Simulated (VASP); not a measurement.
# InGaAs2 (Ima2) in VASP: a series of runs

Runs on InGaAs2. Level: PBEsol. Tasks: relaxation of cell and atoms.

Program: VASP 6.6.1. These are calculated values, not measurements. Logs are shortened: lines on timing, memory, paths and dates and some standing lists are left out, and cuts for length are marked.

### 1 The crystal as given

Symmetry: Ima2, No. 46, orthorhombic system. Conventional cell: a = 8.266 Å, b = 8.266 Å, c = 11.690 Å, α = 90.00°, β = 90.00°, γ = 90.00°. Around Ga (site symmetry 2) lie 4 As at 2.53 Å. Ga (site symmetry m) has 4 As at 2.53 Å as nearest neighbours. Around In (site symmetry m) lie 4 As at 2.53 Å. Around In (site symmetry 2) lie 4 As at 2.53 Å. Around As (site symmetry m) lie 3 Ga at 2.53 Å and 1 In at 2.53 Å. As (site symmetry 1) is surrounded by 2 Ga at 2.53 Å and 2 In at 2.53 Å. As (site symmetry m) is surrounded by 1 Ga at 2.53 Å and 3 In at 2.53 Å.

The cell was built by a generator and needn't be a form met in nature.

### 2 Relaxation of cell and atoms, PBEsol

Contents of INCAR:

```
SYSTEM = InGaAs2
PREC = Accurate
ENCUT = 600
EDIFF = 1E-6
ISMEAR = 0
SIGMA = 0.03
LREAL = .FALSE.
LASPH = .TRUE.
NELM = 80
ALGO = Normal
ISIF = 3
LWAVE = .FALSE.
LCHARG = .FALSE.
GGA = PS
IBRION = 2
NSW = 90
EDIFFG = -0.01
LUSENCCL = .FALSE.
```

Contents of KPOINTS:

```
regular mesh
0
G
  6 6 6
  0 0 0
```

Contents of POSCAR:

```
InGaAs2
1.0
   -5.8448500000      0.0000000000      5.8448500000
   -5.8448500000     -5.8448500000      0.0000000000
    0.0000000000     -5.8448500000      5.8448500000
Ga In As
4 4 8
Direct
    0.0000000000      0.5000000000      0.0000000000
    0.0000000000      0.0000000000      0.0000000000
    0.0000000000      0.5000000000      0.5000000000
    0.5000000000      0.0000000000      0.0000000000
    0.0000000000      0.0000000000      0.5000000000
    0.5000000000      0.5000000000      0.0000000000
    0.5000000000      0.5000000000      0.5000000000
    0.5000000000      0.0000000000      0.5000000000
    0.1250000000      0.1250000000      0.1250000000
    0.1250000000      0.6250000000      0.1250000000
    0.1250000000      0.1250000000      0.6250000000
    0.1250000000      0.6250000000      0.6250000000
    0.6250000000      0.1250000000      0.1250000000
    0.6250000000      0.6250000000      0.1250000000
    0.6250000000      0.1250000000      0.6250000000
    0.6250000000      0.6250000000      0.6250000000
```

Potentials or basis: VASP PAW PBE potentials, release 64 (Ga_d, In_d, As).

Run with:

```
$ cat potpaw_PBE.64/Ga_d/POTCAR potpaw_PBE.64/In_d/POTCAR potpaw_PBE.64/As/POTCAR > POTCAR
$ mpirun -np 1 vasp_std > vasp.out
```

OUTCAR:

```text
SYSTEM = InGaAs2
   PREC = Accurate
   ENCUT = 600
   EDIFF = 1E-6
   ISMEAR = 0
   LREAL = .FALSE.
   LASPH = .TRUE.
   NELM = 80
   ISIF = 3
   GGA = PS
   IBRION = 2
   NSW = 90
   EDIFFG = -0.01

 ion  position               nearest neighbor table
   1  0.000  0.500  0.000-   9 2.53  10 2.53  12 2.53  14 2.53
   2  0.000  0.000  0.000-   9 2.53  10 2.53  11 2.53  13 2.53
   3  0.000  0.500  0.500-  10 2.53  11 2.53  12 2.53  16 2.53
   4  0.500  0.000  0.000-   9 2.53  13 2.53  14 2.53  15 2.53
   5  0.000  0.000  0.500-   9 2.53  11 2.53  12 2.53  15 2.53
   6  0.500  0.500  0.000-  10 2.53  13 2.53  14 2.53  16 2.53
[... 8 lines left out ...]
  15  0.625  0.125  0.625-   4 2.53   5 2.53   7 2.53   8 2.53
  16  0.625  0.625  0.625-   3 2.53   6 2.53   7 2.53   8 2.53

  LATTYP: Found a face centered cubic cell.
 ALAT       =    11.6897000000

  Lattice vectors:

 A1 = (  -5.8448500000,   0.0000000000,   5.8448500000)
 A2 = (  -5.8448500000,  -5.8448500000,   0.0000000000)
 A3 = (   0.0000000000,  -5.8448500000,   5.8448500000)

Analysis of symmetry for initial positions (statically):
=====================================================================
 Subroutine PRICEL returns:
 Original cell was already a primitive cell.

 Routine SETGRP: Setting up the symmetry group for a
 face centered cubic supercell.

 Subroutine GETGRP returns: Found  4 space group operations
 (whereof  2 operations were pure point group operations)
 out of a pool of 48 trial point group operations.

The static configuration has the point symmetry C_2 .
 The point group associated with its full space group is C_2v.

Analysis of symmetry for dynamics (positions and initial velocities):
=====================================================================
 Subroutine PRICEL returns:
 Original cell was already a primitive cell.

 Routine SETGRP: Setting up the symmetry group for a
 face centered cubic supercell.

 Subroutine GETGRP returns: Found  4 space group operations
 (whereof  2 operations were pure point group operations)
 out of a pool of 48 trial point group operations.

The dynamic configuration has the point symmetry C_2 .
 The point group associated with its full space group is C_2v.

 Subroutine INISYM returns: Found  4 space group operations
 (whereof  2 operations are pure point group operations),
 and found     1 'primitive' translations

----------------------------------------------------------------------------------------

                                     Primitive cell

  volume of cell :     399.3467

[... 157 lines left out ...]

 number of electron     144.0000014 magnetization

 Free energy of the ion-electron system (eV)
  ---------------------------------------------------
  ext. energy  EPLUGINS =         0.00000000
  ---------------------------------------------------
  free energy    TOTEN  =       -69.34094602 eV

  energy without entropy =      -69.34073280  energy(sigma->0) =      -69.34083941

 E-fermi :   4.2103     XC(G=0):  -9.5369

 val. band max:        4.2032512194   @ k =   0.0000   0.0000   0.0000
 cond. band min:       4.6851450771   @ k =   0.0000   0.0000   0.0000
 fundamental gap:      0.4818938576
 Fermi energy:         4.2103475212

 k-point     1 :       0.0000    0.0000    0.0000
  band No.  band energies     occupation
      1     -10.6081      2.00000
      2     -10.6063      2.00000
      3     -10.6039      2.00000
      4     -10.5798      2.00000
      5     -10.5733      2.00000
      6     -10.5668      2.00000
[... 2077 lines left out ...]
     83       7.3785      0.00000
     84       7.9137      0.00000

 [... further k-points ...]

 [bands above 84 left out]

------------------------ aborting loop because EDIFF is reached ----------------------------------------

  FORCE on cell =-STRESS in cart. coord.  units (eV):
  Direction    XX          YY          ZZ          XY          YZ          ZX
  --------------------------------------------------------------------------------------
  -------------------------------------------------------------------------------------
  Total        4.7934442      4.7934442      4.8658943      0.0366736      0.0000000      0.0000000
  in kB       19.2312784     19.2312784     19.5219479      0.1471343      0.0000000      0.0000000
  external PRESSURE =      19.3281682 kB  Pullay stress =       0.0000000 kB
[... 131 lines left out ...]
  FREE ENERGIE OF THE ION-ELECTRON SYSTEM (eV)
  ---------------------------------------------------
  free  energy   TOTEN  =       -69.8144393021 eV

  energy  without entropy=      -69.8142556135  energy(sigma->0) =      -69.81434746

[... ionic steps 4 to 7 ...]

--------------------------------------- Ionic step        8  -------------------------------------------

 number of electron     144.0000031 magnetization

------------------------ aborting loop because EDIFF is reached ----------------------------------------
[... 95 lines left out ...]
--------------------------------------- Ionic step       10  -------------------------------------------

 number of electron     144.0000030 magnetization

 Free energy of the ion-electron system (eV)
  ---------------------------------------------------
  ext. energy  EPLUGINS =         0.00000000
  ---------------------------------------------------
  free energy    TOTEN  =       -69.93712043 eV

  energy without entropy =      -69.93698057  energy(sigma->0) =      -69.93705050

 E-fermi :   4.0371     XC(G=0):  -9.4592

 val. band max:        4.0269731056   @ k =   0.0000   0.0000   0.0000
 cond. band min:       4.0472658588   @ k =   0.0000   0.0000   0.0000
 fundamental gap:      0.0202927533
 Fermi energy:         4.0371220655

 k-point     1 :       0.0000    0.0000    0.0000
  band No.  band energies     occupation
      1     -10.8531      2.00000
      2     -10.8528      2.00000
      3     -10.8504      2.00000
      4     -10.8396      2.00000
      5     -10.8191      2.00000
      6     -10.8055      2.00000
[... 2077 lines left out ...]
     83       7.0820      0.00000
     84       7.7090      0.00000

 [... further k-points ...]

 [bands above 84 left out]

------------------------ aborting loop because EDIFF is reached ----------------------------------------

  FORCE on cell =-STRESS in cart. coord.  units (eV):
  Direction    XX          YY          ZZ          XY          YZ          ZX
  --------------------------------------------------------------------------------------
  -------------------------------------------------------------------------------------
  Total        0.0415535      0.0415535      0.0112317     -0.0588943      0.0000000      0.0000000
  in kB        0.1636642      0.1636642      0.0442376     -0.2319632      0.0000000      0.0000000
  external PRESSURE =       0.1238553 kB  Pullay stress =       0.0000000 kB
[... 31 lines left out ...]
  FREE ENERGIE OF THE ION-ELECTRON SYSTEM (eV)
  ---------------------------------------------------
  free  energy   TOTEN  =       -69.9371204285 eV

  energy  without entropy=      -69.9369805727  energy(sigma->0) =      -69.93705050

 reached required accuracy - stopping structural energy minimisation
```

CONTCAR:

```text
InGaAs2
    1.000000000000000
    -5.8845464114958483    0.0025103764660601    5.8736601858810866
    -5.8820360350297882   -5.8820360350297882   -0.0000000000000000
     0.0025103764660601   -5.8845464114958483    5.8736601858810866
  Ga              In              As
     4     4     8
Direct
     0.9998653810216970    0.5001346189783030    0.9998653810216970
     0.9998653810216970    0.0001346189783030    0.9998653810216970
     0.0003027103875063    0.4998331098052838    0.5000310700019260
     0.5000310700019260    0.9998331098052838    0.0003027103875063
     0.0011091039985281    0.9999459305890490    0.4989990348233741
     0.4989990348233741    0.4999459305890490    0.0011091039985281
[... 8 lines left out ...]
     0.6198691777721872    0.1196889974793376    0.6407528272691377
     0.6407528272691377    0.6196889974793377    0.6198691777721872

  0.00000000E+00  0.00000000E+00  0.00000000E+00
  0.00000000E+00  0.00000000E+00  0.00000000E+00
  0.00000000E+00  0.00000000E+00  0.00000000E+00
  0.00000000E+00  0.00000000E+00  0.00000000E+00
  0.00000000E+00  0.00000000E+00  0.00000000E+00
  0.00000000E+00  0.00000000E+00  0.00000000E+00
[... 8 lines left out ...]
  0.00000000E+00  0.00000000E+00  0.00000000E+00
  0.00000000E+00  0.00000000E+00  0.00000000E+00
```

Wall time 89 min (1 × NVIDIA H100 80GB with 1 thread of AMD EPYC 7R13 (Zen 3), shared host); peak memory 2.6 GiB.

Results:

- Free energy: -69.9371 eV
- Relaxed volume: 25.42 Å³/atom
- Relaxed cell: a = 8.314 Å, b = 8.318 Å, c = 8.314 Å, α = 59.98°, β = 60.09°, γ = 59.98°
- Space group after relaxing (to 0.05 Å): Ima2 (No. 46)
- Energy gained by relaxing: 37.3 meV/atom
- Ionic steps: 10
- Pressure after relaxing: 0.0 GPa
- Largest force after relaxing: 0.009 eV/Å
- Band gap on the k mesh: 0.02 eV, direct

Forces on the atoms (eV/Å):
```
Ga   0.000  0.000  0.003
Ga   0.000  0.000  0.003
Ga  -0.002  0.002 -0.001
Ga   0.002 -0.002 -0.001
In   0.004 -0.004 -0.001
In  -0.004  0.004 -0.001
In   0.000  0.000  0.009
In   0.000  0.000  0.009
As  -0.001  0.001 -0.004
As   0.001 -0.001 -0.004
As   0.008 -0.001 -0.003
As   0.001 -0.008 -0.003
As  -0.008  0.001 -0.003
As  -0.001  0.008 -0.003
As  -0.002  0.002 -0.001
As   0.002 -0.002 -0.001
```

Step by step:
| step | energy change (eV) | largest force (eV/Å) | pressure (GPa) | volume (Å³) |
| --- | --- | --- | --- | --- |
| 1 | 0.0000 | 1.3897 | 1.93 | 399.35 |
| 2 | -0.4674 | 0.5111 | -1.23 | 417.00 |
| 3 | -0.4735 | 0.4291 | -1.55 | 419.24 |
| 4 | -0.5918 | 0.1116 | -0.13 | 407.87 |
| 5 | -0.5928 | 0.1115 | 0.09 | 406.62 |
| 6 | -0.5928 | 0.1141 | 0.03 | 406.87 |
| 7 | -0.5955 | 0.0460 | -0.02 | 407.03 |
| 8 | -0.5959 | 0.0334 | -0.03 | 407.11 |
| 9 | -0.5959 | 0.0342 | -0.03 | 407.12 |
| 10 | -0.5962 | 0.0091 | 0.01 | 406.78 |

Final structure:
```
CELL_PARAMETERS angstrom
-5.88455 0.00251 5.87366
-5.88204 -5.88204 0.00000
0.00251 -5.88455 5.87366
ATOMIC_POSITIONS crystal
Ga 0.99987 0.50013 0.99987
Ga 0.99987 0.00013 0.99987
Ga 0.00030 0.49983 0.50003
Ga 0.50003 0.99983 0.00030
In 0.00111 0.99995 0.49900
In 0.49900 0.49995 0.00111
In 0.49926 0.50074 0.49926
In 0.49926 0.00074 0.49926
As 0.12974 0.12954 0.11118
As 0.11118 0.62954 0.12974
As 0.11512 0.13494 0.63476
As 0.11512 0.61518 0.63476
As 0.63476 0.11518 0.11512
As 0.63476 0.63494 0.11512
As 0.61987 0.11969 0.64075
As 0.64075 0.61969 0.61987
```

Caveat: the PAW data sets were made with another functional, which shifts forces and pressure a little; spin-orbit coupling is left out, which moves the levels of the heavy elements.

### 3 Relaxation of cell and atoms, PBEsol

This run uses another cell than the first one, of 25.42 Å³/atom, 1.019 times its volume.

INCAR, as its differences from that of step 2:

```diff
@@ -3,3 +3,3 @@
 ENCUT = 600
-EDIFF = 1E-6
+EDIFF = 1E-7
 ISMEAR = 0
@@ -16,3 +16,3 @@
 NSW = 90
-EDIFFG = -0.01
+EDIFFG = -0.005
 LUSENCCL = .FALSE.
```

KPOINTS is that of step 2.

Contents of POSCAR:

```
InGaAs2                                 
1.0
   -5.8845464115      0.0025103765      5.8736601859
   -5.8820360350     -5.8820360350     -0.0000000000
    0.0025103765     -5.8845464115      5.8736601859
  Ga              In              As            
     4     4     8
Direct
     0.9998653810216970    0.5001346189783030    0.9998653810216970
     0.9998653810216970    0.0001346189783030    0.9998653810216970
     0.0003027103875063    0.4998331098052838    0.5000310700019260
     0.5000310700019260    0.9998331098052838    0.0003027103875063
     0.0011091039985281    0.9999459305890490    0.4989990348233741
     0.4989990348233741    0.4999459305890490    0.0011091039985281
     0.4992612852283058    0.5007387147716943    0.4992612852283058
     0.4992612852283058    0.0007387147716942    0.4992612852283058
     0.1297396569465217    0.1295397400075809    0.1111808630383166
     0.1111808630383166    0.6295397400075807    0.1297396569465217
     0.1151179827607132    0.1349410579200598    0.6347631288705354
     0.1151179827607132    0.6151778304486917    0.6347631288705354
     0.6347631288705354    0.1151778304486916    0.1151179827607132
     0.6347631288705354    0.6349410579200599    0.1151179827607132
     0.6198691777721872    0.1196889974793376    0.6407528272691377
     0.6407528272691377    0.6196889974793377    0.6198691777721872
```

Potentials or basis: VASP PAW PBE potentials, release 64 (Ga_d, In_d, As).

Run with:

```
$ cat potpaw_PBE.64/Ga_d/POTCAR potpaw_PBE.64/In_d/POTCAR potpaw_PBE.64/As/POTCAR > POTCAR
$ mpirun -np 1 vasp_std > vasp.out
```

OUTCAR:

```text
SYSTEM = InGaAs2
   PREC = Accurate
   ENCUT = 600
   EDIFF = 1E-7
   ISMEAR = 0
   LREAL = .FALSE.
   LASPH = .TRUE.
   NELM = 80
   ISIF = 3
   GGA = PS
   IBRION = 2
   NSW = 90
   EDIFFG = -0.005

 ion  position               nearest neighbor table
   1  1.000  0.500  1.000-  12 2.48  14 2.48  10 2.52   9 2.52
   2  1.000  0.000  1.000-  13 2.48  11 2.48   9 2.52  10 2.52
   3  0.000  0.500  0.500-  16 2.44  12 2.48  11 2.48  10 2.52
   4  0.500  1.000  0.000-  15 2.44  14 2.48  13 2.48   9 2.52
   5  0.001  1.000  0.499-  15 2.59  12 2.61  11 2.61   9 2.63
   6  0.499  0.500  0.001-  16 2.59  13 2.61  14 2.61  10 2.63
[... 8 lines left out ...]
  15  0.620  0.120  0.641-   4 2.44   7 2.59   8 2.59   5 2.59
  16  0.641  0.620  0.620-   3 2.44   8 2.59   7 2.59   6 2.59

  LATTYP: Found a body centered orthorhombic cell.
 ALAT       =     8.3184551351
 B/A-ratio  =     1.0008535740
 C/A-ratio  =     1.4121997632

  Lattice vectors:

 A1 = (   0.0025103765,  -5.8845464115,  -5.8736601859)
 A2 = (  -0.0025103765,   5.8845464115,  -5.8736601859)
 A3 = (   5.8845464115,  -0.0025103765,   5.8736601859)

Analysis of symmetry for initial positions (statically):
=====================================================================
 Subroutine PRICEL returns:
[... 211 lines left out ...]
  -------------------------------------------------------------------------------------
  Total        0.0495682      0.0495682      0.0211482     -0.0619491      0.0000000      0.0000000
  in kB        0.1952312      0.1952312      0.0832950     -0.2439949      0.0000000      0.0000000
  external PRESSURE =       0.1579192 kB  Pullay stress =       0.0000000 kB
[... 137 lines left out ...]
--------------------------------------- Ionic step        4  -------------------------------------------

 number of electron     144.0000030 magnetization

 Free energy of the ion-electron system (eV)
  ---------------------------------------------------
  ext. energy  EPLUGINS =         0.00000000
  ---------------------------------------------------
  free energy    TOTEN  =       -69.93802282 eV

  energy without entropy =      -69.93788299  energy(sigma->0) =      -69.93795290

 E-fermi :   4.0350     XC(G=0):  -9.4582

 val. band max:        4.0248756172   @ k =   0.0000   0.0000   0.0000
 cond. band min:       4.0451870303   @ k =   0.0000   0.0000   0.0000
 fundamental gap:      0.0203114131
 Fermi energy:         4.0350338513

 k-point     1 :       0.0000    0.0000    0.0000
  band No.  band energies     occupation
      1     -10.8554      2.00000
      2     -10.8550      2.00000
      3     -10.8524      2.00000
      4     -10.8417      2.00000
      5     -10.8211      2.00000
      6     -10.8071      2.00000
[... 2077 lines left out ...]
     83       7.9152      0.00000
     84       7.9843      0.00000

 [... further k-points ...]

 [bands above 84 left out]

------------------------ aborting loop because EDIFF is reached ----------------------------------------

  FORCE on cell =-STRESS in cart. coord.  units (eV):
  Direction    XX          YY          ZZ          XY          YZ          ZX
  --------------------------------------------------------------------------------------
  -------------------------------------------------------------------------------------
  Total       -0.0011304     -0.0011304     -0.0126467      0.0031768      0.0000000      0.0000000
  in kB       -0.0044511     -0.0044511     -0.0497994      0.0125094      0.0000000      0.0000000
  external PRESSURE =      -0.0195672 kB  Pullay stress =       0.0000000 kB
[... 31 lines left out ...]
  FREE ENERGIE OF THE ION-ELECTRON SYSTEM (eV)
  ---------------------------------------------------
  free  energy   TOTEN  =       -69.9380228157 eV

  energy  without entropy=      -69.9378829907  energy(sigma->0) =      -69.93795290

 reached required accuracy - stopping structural energy minimisation
```

It took 38 min on 1 × NVIDIA H100 80GB with 1 thread of AMD EPYC 7R13 (Zen 3), shared host; peak memory 2.6 GiB.

What came out:

```yaml
Free_energy: -69.9380 eV
Relaxed_volume: 25.43 Å³/atom
Relaxed_cell: a = 8.315 Å, b = 8.318 Å, c = 8.315 Å, α = 59.99°, β = 60.11°, γ = 59.99°
Space_group_after_relaxing_to_0.05_Å: Ima2 (No. 46)
Energy_gained_by_relaxing: 0.0 meV/atom
Ionic_steps: 4
Pressure_after_relaxing: 0.0 GPa
Band_gap_on_the_k_mesh: 0.02 eV, direct
```

Forces on the atoms (eV/Å):
```
Ga   0.000  0.000  0.000
Ga   0.000  0.000  0.000
Ga   0.000  0.000  0.000
Ga   0.000  0.000  0.000
In   0.000  0.000 -0.003
In   0.000  0.000 -0.003
In   0.000  0.000 -0.002
In   0.000  0.000 -0.002
As   0.000  0.000  0.001
As   0.000  0.000  0.001
As   0.001  0.001  0.001
As  -0.001 -0.001  0.001
As  -0.001 -0.001  0.001
As   0.001  0.001  0.001
As   0.001 -0.001  0.001
As  -0.001  0.001  0.001
```

Final structure:
```yaml
crystal:
  lattice:
    - [-5.88529, 0.00359, 5.87353]
    - [-5.88170, -5.88170, 0.00000]
    - [0.00359, -5.88529, 5.87353]
  atoms:
    - { symbol: Ga, position: [0.99988, 0.50012, 0.99988] }
    - { symbol: Ga, position: [0.99988, 0.00012, 0.99988] }
    - { symbol: Ga, position: [0.00031, 0.49985, 0.49999] }
    - { symbol: Ga, position: [0.49999, 0.99985, 0.00031] }
    - { symbol: In, position: [0.00104, 0.99997, 0.49902] }
    - { symbol: In, position: [0.49902, 0.49997, 0.00104] }
    - { symbol: In, position: [0.49930, 0.50070, 0.49930] }
    - { symbol: In, position: [0.49930, 0.00070, 0.49930] }
    - { symbol: As, position: [0.12973, 0.12956, 0.11115] }
    - { symbol: As, position: [0.11115, 0.62956, 0.12973] }
    - { symbol: As, position: [0.11507, 0.13490, 0.63481] }
    - { symbol: As, position: [0.11507, 0.61523, 0.63481] }
    - { symbol: As, position: [0.63481, 0.11523, 0.11507] }
    - { symbol: As, position: [0.63481, 0.63490, 0.11507] }
    - { symbol: As, position: [0.61991, 0.11968, 0.64074] }
    - { symbol: As, position: [0.64074, 0.61968, 0.61991] }
```

Caveat: the PAW data sets were made with another functional, which shifts forces and pressure a little; spin-orbit coupling is left out, which moves the levels of the heavy elements. As with any semilocal functional, this PBEsol gap is likely too small.

[end of part 1 of 2]
